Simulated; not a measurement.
SnSe under strain: ¹¹⁹Sn Mössbauer parameters

Cell: an entry of the Crystallography Open Database (COD), relaxed with PBE at fixed cell and then changed (z compressed by 1 %, ions relaxed).

```cif
data_structure
_symmetry_space_group_name_H-M 'P 1'
_symmetry_Int_Tables_number 1
_cell_length_a 4.2356
_cell_length_b 4.2356
_cell_length_c 4.2568
_cell_angle_alpha 59.834
_cell_angle_beta 59.834
_cell_angle_gamma 60.332
_cell_volume 54.00
loop_
_atom_site_label
_atom_site_type_symbol
_atom_site_fract_x
_atom_site_fract_y
_atom_site_fract_z
_atom_site_occupancy
Sn1 Sn 0.00000 0.00000 0.00000 1
Se2 Se 0.50000 0.50000 0.50000 1
```

Atoms are numbered from 1 in the order listed; like atoms form one site, named after its first atom.

All values are calculated (DFT, PBE, plane waves and PAW, scalar-relativistic, 420 eV cutoff, Γ-centred 13×13×13 k-points, Fermi–Dirac smearing 0.02 eV), not measured.

Isomer shifts (against SnO₂) follow from the electron density at the nucleus, δ = α(ρ − ρ₀), with α = 0.099 mm s⁻¹ a₀³ and ρ₀ = 183191.44 a₀⁻³ from a line fitted to 8 measured compounds at this level of theory (rms miss 0.12 mm/s). ΔE_Q = ½eQV_zz(1 + η²/3)^½ with Q = -0.132 b for the 23.9 keV state.

(1) Give the isomer shift and quadrupole splitting of each Sn site.

Results:

(1) 

| site | atoms | first shell | ρ − ρ₀ (a₀⁻³) | δ (mm/s) | ΔE_Q (mm/s) | η |
| --- | --- | --- | --- | --- | --- | --- |
| Sn | 1 | 6 Se at 2.98–3.01 Å | 36.9 | 3.65 | 0.12 | 0.00 |

The shift of Sn is typical of Sn(II).

Without spin–orbit coupling (the program notes it for Sn) the gradients can shift by some per cent, and by up to a factor of two, as the program warns. With a gap of 0.4 eV on this mesh, the gradients can still move by some per cent as the k-mesh gets denser. Shifts outside the range of the fitted compounds (-0.5 to 3.2 mm/s for Sn) are extrapolations.

Run time: the run behind this (2 atoms in its input) needed 7.9 s of wall time on one thread of Intel Xeon 6975P-C (Granite Rapids), with a peak memory of 0.6 GiB. The command was `dft run input.yaml --threads 1 --pin off --max-ram 3072MiB --backend cpu --events-out ev --progress --plain --runs-dir out`. The host was shared, so the time is rough. The program was a development build.
